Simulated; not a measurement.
Could ZnC2 exist in this structure?

Plane-wave DFT with scalar-relativistic PAW potentials. The crystal relaxes under PBE to I4/mmm with a = 4.297 Å, c = 5.027 Å, 15.47 Å³/atom. No spin polarisation. The structure is a made-up candidate, not known to be the stable one.

```xyz
3
Lattice="-2.1484 2.1484 2.5134 2.1484 -2.1484 2.5134 2.1484 2.1484 -2.5134" Properties=species:S:1:pos:R:3 pbc="T T T"
Zn    0.0000    0.0000    0.0000
C     0.0000    0.0000    3.1332
C     0.0000    0.0000    1.8936
```

Problem. Test it against the elements, against displacements at the zone centre and against strain.

Solution.
- Energy over the elements: 0.896 eV/atom (PBE, standard states in the same functional, gases uncorrected)
- Optical modes at Γ: 2 of 6 imaginary, down to 155i cm⁻¹ (LDA, without the LO-TO term)
- Least eigenvalue of the elastic tensor: 9 GPa (PBE)

It fails: it lies above its elements; atoms can lower the energy by moving within the cell. As a saddle point it would distort to lower symmetry at 0 K, though thermal motion sometimes holds such a structure on average at high temperature. The modes and the tensor belong to cells relaxed at their own level (15.49 Å³/atom for the tensor), not to the cell shown.

The cell holds chains, and where no dispersion correction was added their binding is poorly described.

Time and hardware: 7 timed runs behind this took 0.36 s to 3.5 min of wall time each (median 10 s), on 1 to 4 threads (processor not recorded). Of these: PBE cell relaxation (3 atoms), 12 s on one thread; LDA phonon run, 87 s on one thread; PBE elastic-constant run (3 atoms), 3.5 min on one thread. This isn't a like-for-like benchmark. The program was a development build.
